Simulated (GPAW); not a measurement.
**Photoemission of a BP sheet with a substitutional Ni in every 6 sites**

Aim: core-level components, unfolded bands and work function of a BP sheet with a substitutional Ni in every 6 sites.

Method: DFT, LDA, PAW datasets of GPAW, plane waves, scalar-relativistic, in GPAW 26.7.0.

## Step 1: Set-up

The cell holds 2 atoms: 1 B and 1 P. Its edges and angles: a = 3.210 Å, b = 3.210 Å, c = 16.000 Å, α = 90.0°, β = 90.0°, γ = 120.0°. It derives from BP. Vacuum lies along c.

As a file:

```xyz
2
Lattice="3.2100 0.0000 0.0000 -1.6050 2.7799 0.0000 0.0000 0.0000 16.0000" Properties=species:S:1:pos:R:3
B     0.0000    1.8533    8.0000
P     1.6050    0.9266    8.0000
```

## Step 2: The plain sheet

The plain sheet, as typed and not relaxed, is the reference.

Contents of run.py:

```python
import json
import numpy as np
from ase import Atoms
from ase.parallel import paropen
from gpaw import GPAW, PW, FermiDirac, Mixer, MixerDif, setup_paths

atoms = Atoms(['B', 'P'],
              cell=[[3.21, 0.0, 0.0], [-1.605, 2.779942, 0.0], [0.0, 0.0, 16.0]],
              scaled_positions=[[0.333333, 0.666667, 0.5], [0.666667, 0.333333, 0.5]],
              pbc=(True, True, True))
params = dict(mode=PW(500),
              xc='LDA',
              kpts={'size': (24, 24, 1), 'gamma': True},
              occupations=FermiDirac(0.03),
              nbands=-8,
              maxiter=200,
              txt='gs.txt',
              mixer=Mixer(0.05, 8, 80))
atoms.calc = calc = GPAW(**params)
atoms.get_potential_energy()
ef = calc.get_fermi_level()
nk, ns = len(calc.get_ibz_k_points()), calc.get_number_of_spins()
out = dict(free=atoms.get_potential_energy(force_consistent=True), ef=ef, nel=calc.get_number_of_electrons(), cell=atoms.cell[:], frac=atoms.get_scaled_positions(wrap=False),
           eig=[[calc.get_eigenvalues(k, s) for k in range(nk)] for s in range(ns)], forces=atoms.get_forces(apply_constraint=False))
out['v'] = calc.get_electrostatic_potential().mean(axis=(0, 1))
out['site_potential'] = calc.get_atomic_electrostatic_potentials()
dos = calc.dos(shift_fermi_level=False)
e = ef + np.arange(-30, 12, 0.05)
out['e'], out['dos'] = e - ef, dos.raw_dos(e, width=0.1)
kpts = [[0.333333, 0.333333, 0.0], [0.316667, 0.316667, 0.0], [0.3, 0.3, 0.0], [0.283333, 0.283333, 0.0], ..., [0.333333, 0.333333, 0.0]]  # list cut here
bands = calc.fixed_density(kpts=kpts, symmetry='off', txt='bands.txt', convergence={'bands': -2})
out['band_e'] = [[bands.get_eigenvalues(k, s) for k in range(len(kpts))] for s in range(ns)]
with paropen('out.json', 'w') as f:
    json.dump(out, f, default=lambda a: a.tolist())
```

Run with:

```
$ OMP_NUM_THREADS=1 mpirun -n 4 gpaw python run.py > run.log
```

Numbers of over 12 decimals in the logs are rounded to 6 here.

Log:

```text
__  _  _
 | _ |_)|_||  |
 |__||  | ||/\| - 26.7.0

units:  Angstrom and eV
cores:  4
OpenMP: True

Versions:

Paths:

Git-hashes:

OMP_NUM_THREADS: 1

Environment variables:
  GPAW_CPUPY:          False
  GPAW_DEBUG:          False
  GPAW_MPI_BACKEND:    cgpaw
  GPAW_MPI_OPTIONS:    None
  GPAW_NO_C_EXTENSION: False
  GPAW_NO_GPU_MPI:     False
  GPAW_TRACE:          False
  GPAW_USE_GPUS:       False

Input parameters:
  mode=PW(ecut=500.0),
  kpts=MonkhorstPack(size=(24, 24, 1), gamma=True),
  maxiter=200,
  mixer=Pulay(name='pulay', nmaxold=8, beta=0.05, weight=80, sigma=0.015, g_ss=None),
  nbands=-8,
  occupations=Occupations(name='fermi-dirac', width=0.03, fixmagmom=False),
  xc=XC(name='LDA')

Diagonalizing LCAO Hamiltonian
Converting LCAO to pw mode

        B  P

Atoms  # Å, Bohr magnetons
|   | symbol |         x |        y |        z |    initial magnetic moments |
|---|--------|-----------|----------|----------|-----------------------------|
| 0 |      B | -0.000002 | 1.853296 | 8.000000 | ( 0.0000,  0.0000,  0.0000) |
| 1 |      P |  1.605002 | 0.926646 | 8.000000 | ( 0.0000,  0.0000,  0.0000) |

Unit cell  # Å
| periodic |         x |        y |         z |   lengths |     angles |
|----------|-----------|----------|-----------|-----------|------------|
|      yes |  3.210000 | 0.000000 |  0.000000 |  3.210000 |  90.000000 |
|      yes | -1.605000 | 2.779942 |  0.000000 |  3.210000 |  90.000000 |
|      yes |  0.000000 | 0.000000 | 16.000000 | 16.000000 | 119.999996 |

Number of symmetries: 2
Symmetry operations  # r_c * U_cc + t_c -> r_c
|   | kind |            matrix            |
|---|------|------------------------------|
| 0 |  E   |  1, 0, 0,  0, 1, 0,  0, 0, 1 |
| 1 |  σ   |  1, 0, 0,  0, 1, 0,  0, 0,-1 |

BZ-sampling:
  Number of BZ points: 576
  Number of IBZ points: 290

  Monkhorst-Pack size: [24, 24, 1]
  Monkhorst-Pack shift: [0.020833, 0.020833, 0.0]

K-points  # in reciprocal-cell coordinates
|     |                                coordinates |     weight |
|-----|--------------------------------------------|------------|
|   0 | (  0.00000000,   0.00000000,   0.00000000) | 0.00173611 |
|   1 | (  0.00000000,   0.04166667,   0.00000000) | 0.00347222 |
|   2 | (  0.00000000,   0.08333333,   0.00000000) | 0.00347222 |
|   3 | (  0.00000000,   0.12500000,   0.00000000) | 0.00347222 |
|   4 | (  0.00000000,   0.16666667,   0.00000000) | 0.00347222 |
|   5 | (  0.00000000,   0.20833333,   0.00000000) | 0.00347222 |
|   6 | (  0.00000000,   0.25000000,   0.00000000) | 0.00347222 |
|   7 | (  0.00000000,   0.29166667,   0.00000000) | 0.00347222 |
|   8 | (  0.00000000,   0.33333333,   0.00000000) | 0.00347222 |
|   9 | (  0.00000000,   0.37500000,   0.00000000) | 0.00347222 |
| ... |                                            |            |
| 289 | (  0.50000000,   0.50000000,   0.00000000) | 0.00173611 |

Plane wave coefficients: 3664
Cutoff: 500.0 eV

Spin-components: 1 (collinear spins)
Bands:           12
Projectors:      10
Spin-degeneracy: 2
Datatype:        complex128

  Storage: CPU
  Wave functions: 199_390_080 bytes (49_847_520 per core)
  Projectors: 348_932_640 bytes (87_233_160 per core)

Parallelization:
  kpt:    4
  domain: 1
  band:   1

Density:
  Valence electrons: 8.0
  Components: 1
  Grid points: [18 18 84]
  Charge: 0.0  # |e|

Potential:
  Grid points: [18 18 84]

species:
  B:
    name:    Boron
    Z:       5.0
    valence: 3
    core:    2
    charge:  0.0  # [|e|]
    file:    B.LDA.gz
    compensation charges:
      type: gauss
      rc: 0.20  # [Å]
      lmax: 2
    cutoffs:
      filter: 1.14  # [Å]
      core: 1.42  # [Å]
    projectors
    | kind |    occ | energy [eV] | rcut [Å] |
    |------|--------|-------------|----------|
    |   2s |  2.000 |      -9.383 |    0.635 |
    |   2p |  1.000 |      -3.714 |    0.635 |
    |    s |        |      17.828 |    0.635 |
    |    p |        |      23.498 |    0.635 |
    |    d |        |       0.000 |    0.635 |

    Using partial waves for B as LCAO basis

  P:
    name:    Phosphorus
    Z:       15.0
    valence: 5
    core:    10
    charge:  0.0  # [|e|]
    file:    P.LDA.gz
    compensation charges:
      type: gauss
      rc: 0.30  # [Å]
      lmax: 2
    cutoffs:
      filter: 1.69  # [Å]
      core: 1.81  # [Å]
    projectors
    | kind |    occ | energy [eV] | rcut [Å] |
    |------|--------|-------------|----------|
    |   3s |  2.000 |     -14.015 |    0.953 |
    |   3p |  3.000 |      -5.596 |    0.953 |
    |    s |        |      13.197 |    0.953 |
    |    p |        |      21.615 |    0.953 |
    |    d |        |       0.000 |    0.953 |

    Using partial waves for P as LCAO basis

Reference energy: -9935.220091  # eV

eigensolver:
  PPCG
  Converge bands: occupied
  niter=2

density mixing:
  Pulay-Mixer
  Linear mixing parameters: 0.05
  Old densities: 8
  Fourier metric: weight=80, sigma=0.015

occupation numbers:
  Fermi-Dirac:
    width: 0.0300  # eV

poisson solver:
  ecut: 4000.0  # eV

xc functional:
  name: None

Initialization done in: 1.608 s

convergence criteria:
- Maximum [total energy] change in last 3 cyles: 0.0005 eV / valence electron
- Maximum integral of absolute [dens]ity change: 0.0001 electrons / valence electron
- Maximum integral of absolute [eigenst]ate change: 4e-08 eV^2 / valence electron
maximum number of iterations: 200

SCF iterations
|iter     |     time |      energy | eigst |  dens |
|---------|----------|-------------|-------|-------|
|iter:   1|       0s |  -14.069318 | +0.45 |       |
|iter:   2|       6s |  -13.955276 | -0.87 | -0.69 |
|iter:   3|      11s |  -13.377877 | -1.37 | -0.74 |
|iter:   4|      16s |  -13.337801 | -2.20 | -1.12 |
|iter:   5|      22s |  -13.304645 | -2.34 | -1.24 |
|iter:   6|      27s |  -13.314592 | -3.13 | -1.69 |
|iter:   7|      32s |  -13.302364 | -2.73 | -1.51 |
|iter:   8|      38s |  -13.302421 | -4.06 | -2.68 |
|iter:   9|      43s |  -13.302423c| -5.18 | -3.08 |
|iter:  10|      49s |  -13.302428c| -5.69 | -3.13 |
|iter:  11|      54s |  -13.302428c| -6.54 | -3.74 |
|iter:  12|      59s |  -13.302428c| -7.20 | -3.97 |
|iter:  13|      65s |  -13.302428c| -7.61c| -4.19c|

Converged in 13 steps
SCF loop duration: 69.672 s (5.359 s/step)
Energy contributions relative to reference atoms: (reference = -9935.220091)

Energy contributions:
  Kinetic:          13.933663
  Coulomb:         -13.076651
  Zero:             -0.022229
  External:          0.000000
  Xc:              -14.137211
  Entropy:          -0.000000
  Spinorbit:         0.000000
  ----------------------------
  Free energy:     -13.302428
  Extrapolated:    -13.302428

dipole moment: (1.186261, -0.684886, 0.000012)  # |e|*Ang

Fermi level: -2.748
Eigenvalues  # (at kpt = [0.000, 0.000, 0.000])
| band index |      eig [eV] | occ [0-2] |
|------------|---------------|-----------|
|          0 |       -16.813 |     2.000 |
|          1 |        -7.359 |     2.000 |
|          2 |        -4.850 |     2.000 |
|          3 |        -4.850 |     2.000 |
|          4 |         0.584 |     0.000 |
|          5 |         1.427 |     0.000 |
|          6 |         1.427 |     0.000 |
|          7 |         1.972 |     0.000 |
|          8 |         2.232 |     0.000 |
|          9 |         2.581 |     0.000 |
|         10 |         4.061 |     0.000 |
|         11 |         4.561 |     0.000 |

Gap: 0.835 eV
Transition (v -> c):
  (s=0, k=200, n=3, [0.33, 0.33, 0.00]) -> (s=0, k=200, n=4, [0.33, 0.33, 0.00])
No difference between direct/indirect transitions

Forces  # eV/Ang
|        x |        y |       z |
|----------|----------|---------|
|  0.00009 | -0.00006 | 0.00000 |  # B    0
| -0.00010 |  0.00009 | 0.00000 |  # P    1

Force computation time: 0.209  # s

timing:  # [seconds]
  Total:  99.278  # ━━━━━━━━━━━━━━━━━━━━━━━━━━━━━━━━━━━━━━━━━━━━━━━━━━━━━━━━━
  Init:    1.151  # ╸
  SCF:    69.672  # ━━━━━━━━━━━━━━━━━━━━━━━━━━━━━━━━━━━━━━━━
  Forces:  0.209  #

Max RSS: 323.949  # MiB
```

The job ended after 1.7 min (4 MPI ranks of Arm Neoverse V1, shared host).

This step gave:

* free energy: -13.30 eV
* Fermi energy: -2.748 eV
* gap on the k-mesh: 0.8350 eV
* ionisation potential, upper face: 5.313 eV
* upper vacuum level less the lowest empty level (Kohn–Sham affinity): 4.478 eV
* ionisation potential, lower face: 5.313 eV
* gap on the path: 0.835 eV
* least direct gap on the path: 0.835 eV
* valence top on path: 0 eV

Electronic bands along the path, in eV, zero at the valence-band maximum; v1 is the highest filled band, c1 the lowest empty one:

```csv
point,v4,v3,v2,v1,c1,c2,c3,c4
K,-10.25,-7.81,-6.33,0.00,0.83,6.21,7.23,8.27
halfway,-12.42,-5.26,-3.82,-2.84,4.51,4.76,5.35,6.44
Γ,-13.65,-4.19,-1.68,-1.68,3.75,4.59,4.59,5.14
halfway,-12.72,-4.95,-3.18,-2.88,3.48,4.93,5.07,6.33
M,-10.88,-8.29,-3.67,-1.07,1.40,2.79,7.77,8.76
halfway,-10.63,-8.07,-5.03,-0.73,1.33,4.76,7.39,7.97
K,-10.25,-7.81,-6.33,0.00,0.83,6.21,7.23,8.27
```

The electronic bands as a text plot (rows in eV, shown from -8.0 to 5.7 only):

```
    5.5 |        ++++  + +++++++++++++++ +  +++             +
    4.9 |          ++++++    +++++++     +++               +
    4.3 |           +++++++++++++++++++++  ++             +
    3.7 |         ++       ++++++++++++++++  ++         ++
    3.2 |        +                         +++++++    ++
    2.6 |       +                               ++++++
    2.0 |    +++                                  +
    1.5 |   +                                      +++++++++++
    0.9 |+++                                                  +++
    0.3 |
   -0.3 |***                                                 ****
   -0.8 |   **                                       ********
   -1.4 |     ***               *                 ***
   -2.0 |        *         ***** ******        ***
   -2.6 |         ***    ****       ** ***  ***
   -3.1 |            **** *           *  *******
   -3.7 |           *** *****        ****       ********
   -4.3 |         **   *     ********   **              **
   -4.8 |       **   **                   *               *
   -5.4 |    ***   **                      *               **
   -6.0 | ***     *                         *                ***
   -6.6 |*      **                           ***                *
   -7.1 |    ***                                *
   -7.7 |****                                    **         *****
         K                      Γ                    M          K
```

From the valence-band maximum. Table of planar mean, electrostatic potential by z:

z (Å), planar mean, electrostatic potential (eV) and a bar from the least value:
```
      0.0        5.3 ##############################
      0.5        5.3 ##############################
      1.0        5.3 ##############################
      1.5        5.3 ##############################
      2.0        5.3 ##############################
      2.5        5.3 ##############################
      3.0        5.3 ##############################
      3.5        5.3 ##############################
      4.0        5.3 ##############################
      4.5        5.3 ##############################
      5.0        5.3 ##############################
      5.5        5.3 ##############################
      6.0        5.1 ##############################
      6.5        4.5 #############################
      7.0        1.6 ##########################
      7.5       -8.9 ################
      8.0      -26.0 
      8.5       -8.9 ################
      9.0        1.6 ##########################
      9.5        4.5 #############################
     10.0        5.1 ##############################
     10.5        5.3 ##############################
     11.0        5.3 ##############################
     11.5        5.3 ##############################
     12.0        5.3 ##############################
     12.5        5.3 ##############################
     13.0        5.3 ##############################
     13.5        5.3 ##############################
     14.0        5.3 ##############################
     14.5        5.3 ##############################
     15.0        5.3 ##############################
     15.5        5.3 ##############################
```

The DOS has structure finer than the step of the table below, so its rows give means over 0.5 eV, whole bins alone (the curve runs from -14.8 to 6.87 eV). Peaks (eV: height): -7.83: 1.1, -3.63: 1.67, 3.47: 1.21, 4.37: 1.76, 4.87: 1.50, 5.77: 2.23, 6.37: 2.80.

The DOS by E, zero at the valence-band maximum; means over each step:

```csv
E (eV),DOS (states/eV/cell)
-14.5,0
-14.0,0.00468
-13.5,0.376
-13.0,0.492
-12.5,0.516
-12.0,0.543
-11.5,0.622
-11.0,0.883
-10.5,0.533
-10.0,0.0308
-9.5,0
-9.0,0
-8.5,0.0754
-8.0,0.830
-7.5,0.658
-7.0,0.435
-6.5,0.390
-6.0,0.540
-5.5,0.584
-5.0,0.577
-4.5,0.666
-4.0,1.23
-3.5,1.39
-3.0,1.06
-2.5,0.926
-2.0,0.861
-1.5,0.669
-1.0,0.721
-0.5,0.300
0.0,0.0894
0.5,0.00248
1.0,0.207
1.5,0.786
2.0,0.484
2.5,0.415
3.0,0.822
3.5,0.995
4.0,1.46
4.5,1.38
5.0,1.26
5.5,1.77
6.0,1.73
6.5,2.22
```

(Part 1 of 6 ends here.)

[Logs are printed without paths, hosts, clocks, repeated set-up lines and the standing remarks that a program may print on its own settings, such as how far it seeks lower states.]

[Hosts, paths, dates, database ids (printed as entryN), source tags and the programs' standing remarks are cut or masked in the printed files.]

[Maps of the electrostatic potential energy from the unnamed code leave out the sawtooth potential of an applied field or a dipole correction, so their vacuum need not be flat; work functions include it.]
